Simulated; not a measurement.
# Sc started on a Ga site next to an O vacancy in cubic perovskite LaGaO3, 39 atoms, charge −1

Computed with DFT, PBEsol, PAW, plane waves.

Command:

```sh
dft run in.yaml --threads 8 --pin off --max-ram 13300MiB --runs-dir r --events-out ev --progress --plain
```

The input less its lattice and atoms (starting moments on atoms near the defect: 1 μB in all):

```yaml
crystal:
  symmetry: { detect: false }
kpoints:
  mp_grid: { grid: [1, 1, 1], shift: [0.25, 0.25, 0.25] }
hamiltonian:
  xc: pbesol
total_charge: -1
magnetization:
  spin_polarized: true
scf:
  occupations: { method: fermi_dirac, width: 0.01 }
relax:
  f_tol: 0.03
  max_steps: 80
  escape_saddle: false
  adjacent_minimum: "off"
output:
  forces: true
  eigenvalues: true
  populations: true
  charged_corrections: { epsilon: 27 }
```

Start:

```
La Sc Ga O
1.0
     7.72931    0.00000    0.00000
     0.00000    7.72931    0.00000
     0.00000    0.00000    7.72931
La Sc Ga O
8 1 7 23
Cartesian
  0.0122 0.0214 0.0281
  7.7272 0.0061 3.8614
  7.7269 3.8319 7.7213
  0.0080 3.8711 3.8492
  3.8696 7.7226 7.7010
  3.8633 0.0139 3.8731
  3.8460 3.8709 0.0485
  3.8575 3.8650 3.8673
  1.9280 1.9242 1.9206
  1.9734 1.9990 5.7996
  1.9352 5.7902 1.9551
  1.9317 5.8013 5.7697
  5.7855 1.9350 1.9332
  5.7896 1.9255 5.7734
  5.7924 5.7923 1.9312
  5.7627 5.7984 5.7875
  1.9431 1.9166 3.8794
  1.9386 5.7529 0.0357
  1.9509 5.8071 3.8776
  5.8166 1.9457 0.0059
  5.7685 1.9422 3.8515
  5.8253 5.7756 7.7250
  5.8106 5.8150 3.8842
  0.0097 1.9011 1.9293
  0.0135 1.9022 5.7935
  7.7124 5.8099 1.9279
  7.6869 5.7717 5.7815
  3.8854 1.9457 1.9329
  3.8417 1.9261 5.7877
  3.8944 5.7687 1.9228
  3.9106 5.7870 5.7886
  1.9169 0.0235 1.9450
  1.9378 0.0278 5.7654
  1.9527 3.8486 1.9141
  1.9421 3.8596 5.7810
  5.7499 7.7251 1.9462
  5.8160 7.7044 5.8158
  5.8198 3.8676 1.9626
  5.7539 3.8619 5.8193
```

Steps:

```csv
step,energy less the first (eV),largest force component (eV/Å)
start,0.000,2.528
1,-0.210,1.379
2,-1.130,1.093
3,-1.810,0.554
4,-2.053,0.789
5,-2.648,0.413
6,-2.783,0.341
7,-2.854,0.257
8,-2.866,0.436
9,-2.922,0.220
10,-2.954,0.317
11,-3.007,0.087
12,-3.010,0.094
13,-3.011,0.046
14,-3.012,0.009
```

A structure on the way, about -2.85 eV from the start:

```xyz
39
Lattice="7.7293 0.0000 0.0000 0.0000 7.7293 0.0000 0.0000 0.0000 7.7293" Properties=species:S:1:pos:R:3 pbc="T T T"
La    7.6244    0.0127    0.0647
La    0.0834    0.1086    4.0261
La    7.7137    3.9419    0.0606
La    0.0144    3.9461    3.9323
La    3.8832    7.6382    7.6288
La    3.8475    7.7147    3.8125
La    3.9533    3.8717    7.6472
La    3.8578    3.7479    3.8297
Sc    1.9117    1.9314    1.8314
Ga    1.8729    2.0214    6.2618
Ga    1.9426    5.7984    1.9120
Ga    1.9407    5.8016    5.7971
Ga    5.7903    1.9206    1.9379
Ga    5.7897    1.9384    5.7991
Ga    5.7860    5.8028    1.9640
Ga    5.7983    5.8123    5.7559
O     2.1587    1.6362    3.8765
O     2.1311    5.4617    7.7089
O     1.7717    6.1359    3.8411
O     6.0825    1.9942    7.7227
O     5.4661    1.8855    3.8683
O     5.6226    5.7588    7.7209
O     6.0386    5.8536    3.8567
O     7.6533    1.5515    2.1711
O     7.6978    2.1998    5.5133
O     7.7278    6.0966    1.7229
O     7.7221    5.5102    5.9617
O     3.9116    2.3119    1.6785
O     3.8813    1.7177    6.0713
O     3.8682    5.4222    2.1125
O     3.8721    6.1035    5.6287
O     2.2564    7.6724    1.5937
O     1.6300    7.7014    6.1025
O     1.5614    3.9057    2.1438
O     2.1413    3.9092    5.3994
O     5.3876    7.7203    1.8457
O     6.0866    0.0038    5.8412
O     6.1740    3.8675    1.9799
O     5.5126    3.8855    5.7295
```

End:

```xyz
39
Lattice="7.7293 0.0000 0.0000 0.0000 7.7293 0.0000 0.0000 0.0000 7.7293" Properties=species:S:1:pos:R:3 pbc="T T T"
La    7.6086    0.0095    0.0617
La    0.0910    0.1684    4.0365
La    7.7136    3.9744    0.1237
La    0.0006    4.0078    3.9630
La    3.8764    7.6159    7.5934
La    3.8253    7.6648    3.7574
La    3.9831    3.8511    7.5995
La    3.7699    3.6209    3.8315
Sc    1.9125    1.9314    1.7786
Ga    1.8285    2.0167    6.3935
Ga    1.9526    5.7869    1.9197
Ga    1.9321    5.7915    5.8081
Ga    5.7866    1.9270    1.9193
Ga    5.7971    1.9509    5.7881
Ga    5.7820    5.8002    1.9826
Ga    5.7969    5.8164    5.7451
O     2.2267    1.6339    3.7795
O     2.2439    5.5072    7.7194
O     1.6679    6.0887    3.8623
O     6.1160    2.1154    7.7100
O     5.4561    1.7564    3.8508
O     5.5706    5.6786    7.7125
O     6.1595    6.0303    3.8693
O     7.6542    1.5758    2.1267
O     7.7198    2.1703    5.4747
O     7.7233    6.0339    1.6323
O     7.7212    5.5373    6.0512
O     3.9178    2.2747    1.6166
O     3.8592    1.7631    6.0883
O     3.8757    5.4733    2.2738
O     3.8673    6.0871    5.5743
O     2.2547    7.6572    1.6030
O     1.6545    7.7174    6.0781
O     1.5769    3.9107    2.1658
O     2.1249    3.8725    5.5110
O     5.4134    7.7100    1.7365
O     6.0415    0.0230    5.9476
O     6.1367    3.8783    2.0902
O     5.5269    3.8848    5.5765
```

The run converged.

Time: 57 s of wall time on a shared host.

(1) How much energy did the relaxation gain, and which atom moved most?

The moment started at 1 μB and ended at 1.0 μB; no other spin state is shown. The one k point has no symmetry partners, which can distort the end along one axis.

Results:

(1) 3.01 eV in 14 steps, from a start with small random displacements (the gain also holds any tilting of the ideal host); atom 10 (Ga) moved 0.61 Å, the median atom 0.34 Å (drift of the whole cell removed).

Hardware: 8 threads of Intel Xeon 6975P-C. The machine was shared with other jobs. The program was a development build.
